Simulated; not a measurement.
Input, command and steps of a relaxation.

```yaml
crystal:
  lattice:
    - [4.606686995, 0.0, 0.0]
    - [-2.3033434975, 3.9895079649, 0.0]
    - [0.0, 0.0, 32.0]
  atoms:
    - { symbol: La, position: [0.0, 0.0, 0.5080474119] }
    - { symbol: Se, position: [0.3333333333, 0.6666666667, 0.5546602111] }
    - { symbol: I, position: [0.3333333333, 0.6666666667, 0.437292377] }
  periodic: [true, true, false]
basis:
  ecutwfc: 420
kpoints:
  mp_grid: { grid: [9, 9, 1] }
  band_path:
    path:
      - [0, 0, 0]
      - [0.5, 0, 0]
      - [0.3333333333333, 0.3333333333333, 0]
      - [0, 0, 0]
    npoints: 8
hamiltonian:
  xc: pbe
  dispersion: d3bj
scf:
  occupations: { method: gaussian, width: 0.02 }
output:
  forces: true
  stress: true
  eigenvalues: true
  write_density: true
  write_potential: true
  elf: true
  volumetric_format: npy
relax:
  adjacent_minimum: "off"
  f_tol: 0.01
  max_steps: 40
```

```bash
dft run input.yaml --threads 2 --pin off --max-ram 4096MiB --backend cpu --events-out ev --progress --plain --runs-dir out
```

All numbers below come from an electronic-structure code, DFT PBE+D3(BJ), scalar-relativistic, plane waves, PAW.

Of 4 frames 4 are shown, positions in Å and forces in eV/Å; the SCF threshold varies from step to step.

```xyz
3
Lattice="4.6067 0.0000 0.0000 -2.3033 3.9895 0.0000 0.0000 0.0000 32.0000" Properties=species:S:1:pos:R:3:forces:R:3 pbc="T T F" step=1 free_energy_over_end_meV_per_atom=19.30
La    0.0000    0.0000   16.2575    0.0000    0.0000    0.4730
Se    0.0000    2.6597   17.7491    0.0000    0.0000   -0.7470
I     0.0000    2.6597   13.9934    0.0000    0.0000    0.2740
3
Lattice="4.6067 0.0000 0.0000 -2.3033 3.9895 0.0000 0.0000 0.0000 32.0000" Properties=species:S:1:pos:R:3:forces:R:3 pbc="T T F" step=2 free_energy_over_end_meV_per_atom=3.75
La    0.0000    0.0000   16.3291    0.0000    0.0000   -0.3740
Se    0.0000    2.6597   17.6143    0.0000    0.0000    0.2940
I     0.0000    2.6597   14.0566    0.0000    0.0000    0.0780
3
Lattice="4.6067 0.0000 0.0000 -2.3033 3.9895 0.0000 0.0000 0.0000 32.0000" Properties=species:S:1:pos:R:3:forces:R:3 pbc="T T F" step=3 free_energy_over_end_meV_per_atom=0.02
La    0.0000    0.0000   16.2935    0.0000    0.0000    0.0100
Se    0.0000    2.6597   17.6484    0.0000    0.0000   -0.0250
I     0.0000    2.6597   14.0581    0.0000    0.0000    0.0160
3
Lattice="4.6067 0.0000 0.0000 -2.3033 3.9895 0.0000 0.0000 0.0000 32.0000" Properties=species:S:1:pos:R:3:forces:R:3 pbc="T T F" step=4 free_energy_over_end_meV_per_atom=0.00
La    0.0000    0.0000   16.2942    0.0000    0.0000   -0.0020
Se    0.0000    2.6597   17.6450    0.0000    0.0000   -0.0010
I     0.0000    2.6597   14.0609    0.0000    0.0000    0.0030
```

It took 78 s on 2 threads of AMD EPYC 7R43 64-Core Processor (Zen 3), with other jobs on the host, peak memory 0.84 GiB.

Spin-orbit coupling is left out, which matters for the bands of heavy elements. Empty f levels come out too low without a Hubbard U and can form the conduction band's edge or flat bands above it. The sheet is a generated trial structure of the 1H type, which may not exist.
